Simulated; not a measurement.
Polymorphs of CaTiV2Cl

Theory: DFT PBE, scalar-relativistic, plane waves, PAW. All cells share a 420 eV cutoff and Γ-centred k meshes spaced at most about 0.3 Å⁻¹ (about 0.25 or finer for metals, 2π included). Spin is collinear in cells that carry moments; the others ran without spin or lost their moments.

Energies over the elements count from the elements' standard structures at the same level (Cl₂ as a molecule), with no fitted energy shifts.

All energies are static (0 K, no zero-point motion). The comparison covers the computed candidates alone. A magnetic state wasn't ruled out in cells without spin, among them P3m1. No Hubbard U is applied to the 3d shell of V. Another magnetic order may lie lower.

Invented guesses were relaxed alike, and ends that match in structure, energy and magnetic state were merged. ΔE counts from the first row. Coordination counts Ca, Ti or V atoms around Cl (for each partner element, those within 1.25 times its shortest distance or 1.15 times the sum of covalent radii, where it is the nearest in units of that sum or under 1.3).

```tsv
#	reached from	type and space group	atoms	Å³/atom	coordination	ΔE (meV/atom)	gap on mesh (eV)	moments
1	random cell	P4mm (No. 99)	5	19.4	Cl 5	0	0.00	none
2	random cell	P4/mmm (No. 123)	5	19.3	Cl 6	204	0.00	parallel, 0.9 μB
3	random cell	P3m1 (No. 156)	5	19.2	Cl 4	242	0.00	none
4	random cell	P4/mmm (No. 123)	5	23.5	Cl 4	380	0.00	parallel, 0.6 μB
```

The lowest: Space group P4mm (No. 99), tetragonal, a = 3.235 Å, c = 9.284 Å. Ca has 4 Cl at 2.88 Å, 4 Ca at 3.24 Å and 5 V at 3.28–3.42 Å; around Ti lie 1 Cl at 2.59 Å, 5 V at 2.60–2.75 Å and 4 Ti at 3.24 Å; V on its first site is surrounded by 4 V at 2.53 Å, 1 Ti at 2.60 Å, 4 V at 3.24 Å and 4 Ca at 3.28 Å; around V on its second site lie 4 V at 2.53 Å, 4 Ti at 2.75 Å, 4 V at 3.24 Å and 1 Ca at 3.42 Å; Cl is surrounded by 1 Ti at 2.59 Å, 4 Ca at 2.88 Å and 4 Cl at 3.24 Å. Its energy over the elements is −0.27 eV/atom. It lies below the elements, which doesn't yet make it stable against other compounds or structures. An observed structure of this formula, if there is one, may be missing.

```cif
data_structure
_symmetry_space_group_name_H-M 'P4mm'
_symmetry_Int_Tables_number 99
_cell_length_a 3.2351
_cell_length_b 3.2351
_cell_length_c 9.2840
_cell_angle_alpha 90.000
_cell_angle_beta 90.000
_cell_angle_gamma 90.000
_cell_volume 97.16
loop_
_atom_site_label
_atom_site_type_symbol
_atom_site_symmetry_multiplicity
_atom_site_Wyckoff_symbol
_atom_site_fract_x
_atom_site_fract_y
_atom_site_fract_z
_atom_site_occupancy
Ca1 Ca 1 b 0.50000 0.50000 0.79356 1
Ti1 Ti 1 a 0.00000 0.00000 0.32691 1
V1 V 1 a 0.00000 0.00000 0.04715 1
V2 V 1 b 0.50000 0.50000 0.16241 1
Cl1 Cl 1 a 0.00000 0.00000 0.60582 1
```

The second: Space group P4/mmm (No. 123), tetragonal, a = 3.637 Å, c = 7.307 Å. Around Ca lie 4 Cl at 2.57 Å, 8 V at 3.60 Å, 4 Ca at 3.64 Å and 2 Ti at 3.65 Å; Ti has 8 V at 2.81 Å, 4 Ti at 3.64 Å and 2 Ca at 3.65 Å; V has 1 V at 2.28 Å, 1 Cl at 2.51 Å, 4 Ti at 2.81 Å and 4 Ca at 3.60 Å; Cl is surrounded by 2 V at 2.51 Å and 4 Ca at 2.57 Å. Counting Ca, Ti or V atoms around Cl, the first has Cl 5 and the second has Cl 6. Cells relaxed within their symmetry can be saddle points.

```cif
data_structure
_symmetry_space_group_name_H-M 'P 1'
_symmetry_Int_Tables_number 1
_cell_length_a 3.6369
_cell_length_b 3.6369
_cell_length_c 7.3075
_cell_angle_alpha 90.000
_cell_angle_beta 90.000
_cell_angle_gamma 90.000
_cell_volume 96.66
loop_
_atom_site_label
_atom_site_type_symbol
_atom_site_fract_x
_atom_site_fract_y
_atom_site_fract_z
_atom_site_occupancy
Ca1 Ca 0.50000 0.50000 0.00000 1
Ti1 Ti 0.50000 0.50000 0.50000 1
V1 V 0.00000 0.00000 0.65597 1
V2 V 0.00000 0.00000 0.34403 1
Cl1 Cl 0.00000 0.00000 0.00000 1
```

Some structure types and database cells were kept out of the candidates from the start, so a known form may be missing.
